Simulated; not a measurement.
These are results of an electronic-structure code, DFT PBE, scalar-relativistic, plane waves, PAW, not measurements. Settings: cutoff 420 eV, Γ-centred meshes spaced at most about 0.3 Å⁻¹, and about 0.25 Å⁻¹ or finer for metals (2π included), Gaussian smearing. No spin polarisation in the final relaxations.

All energies are static (0 K, no zero-point motion).

Two forms of Yb3LuTi were relaxed alike.

A.

Space group Pm-3m (No. 221). a = 5.380 Å, b = 5.380 Å, c = 5.380 Å, α = 90.00°, β = 90.00°, γ = 90.00°
```csv
atom,site,symmetry,x,y,z
Yb,3c,4/mm.m,0.5000,0.5000,0.0000
Lu,1a,m-3m,0.0000,0.0000,0.0000
Ti,1b,m-3m,0.5000,0.5000,0.5000
```

B.

Space group P4mm (No. 99). a = 5.291 Å, b = 5.291 Å, c = 5.474 Å, α = 90.00°, β = 90.00°, γ = 90.00°
```tsv
atom	site	symmetry	x	y	z
Yb	2c	2mm.	0.0000	0.5000	0.7179
Yb	1a	4mm	0.0000	0.0000	0.2958
Lu	1b	4mm	0.5000	0.5000	0.1731
Ti	1a	4mm	0.0000	0.0000	0.8315
```

Task: Which is lower in energy, and by how much?

Result: B is lower, by 24 meV/atom. A has the antiperovskite type, space group Pm-3m (No. 221), 31.2 Å³/atom and no gap on its mesh; B has space group P4mm (No. 99), 30.6 Å³/atom and no gap. Counting all near atoms (those within 1.25 times the shortest distance at each site; a plus sign parts nearer from farther groups; a slash parts the counts of unlike sites), A has Yb 2, Lu 12+8, Ti 6 and B has Yb 1+1/2, Lu 16, Ti 6. Even the lower one lies +0.56 eV/atom against the reference forms of the elements (uncorrected), so neither is stable at this level. Both come from invented guesses.

The 4f shell of Yb is treated without a Hubbard U. Trial moments died out on the coarse mesh in Pm-3m and P4mm; another magnetic start might hold. Cells relaxed within their symmetry can be saddle points.

Wall time of the runs with 5 atoms in the input, where recorded: PBE single point (4 runs), 2.9 to 56 s each; PBE cell relaxation (2 runs), 57 s to 4.3 min each. They ran on one thread of Intel Xeon 6975P-C (Granite Rapids). Launch command: `dft run input.yaml --threads 1 --pin off --max-ram 2560MiB --backend cpu --events-out ev --progress --plain --runs-dir out`. The times give a sense of scale, and aren't a controlled comparison. The hosts were shared, and the program was a development build.
